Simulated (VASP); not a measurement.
PtBr2:

```xyz
3
Lattice="3.4754 -2.1305 0.0000 3.4754 2.1305 0.0000 -0.0034 0.0000 4.9010" Properties=species:S:1:pos:R:3 pbc="T T T"
Pt    0.0000    0.0000    0.0000
Br    4.7804    0.0000    1.4159
Br    2.1669    0.0000    3.4851
```

The cell comes from a database or a generator and needn't be the stable form of this composition.

Base run:

- Program: VASP 6.6.1
- Functional: PBEsol
- Potentials or basis: VASP PAW PBE potentials, release 64 (Pt, Br)
- Cutoff: 520 eV
- k mesh: 5 × 5 × 4
- Occupations: gaussian, width 0.05 eV
- Spin: collinear spin, random start
- Starting moments: [0.28, 0.0, 0.0] μB
- Hubbard terms: Pt d U = 4 eV

Its results: band gap on the k mesh none (metal or under the smearing width); pressure -6.5 GPa; net moment 0.70 μB per cell; site moments Pt +0.61; Br +0.06 μB; largest force 1.280 eV/Å.

**Question.** The run is repeated on the same cell with these changes: functional from PBEsol to r2SCAN; moments at the start from [0.28, 0.0, 0.0] to [0.31, 0.0, 0.0]. What comes out?

**Answer.** Band gap on the k mesh 1.08 eV, indirect (least direct gap 1.42 eV); pressure 0.2 GPa; net moment 2.00 μB per cell; site moments Pt +1.43; Br +0.24 μB; largest force 1.485 eV/Å.

Caveats: the PAW data sets were made with another functional, which shifts forces and pressure a little; spin-orbit coupling is left out, which moves the levels of the heavy elements (some runs); an odd mesh through Γ misses points on the zone boundary, where band edges often lie (some runs).

Not every run made on this cell is shown here.

Wall-clock times with 3 atoms in the input: PBEsol+U single point, 3 min on one MPI rank of AMD EPYC 9R45 (Zen 5); r2SCAN+U single point, 10 min on one MPI rank of Intel Xeon 6975P-C (Granite Rapids). Launch command: `mpirun -np 1 vasp_std > vasp.out`. The times give a sense of scale, and aren't a controlled comparison. The hosts were shared with other jobs.
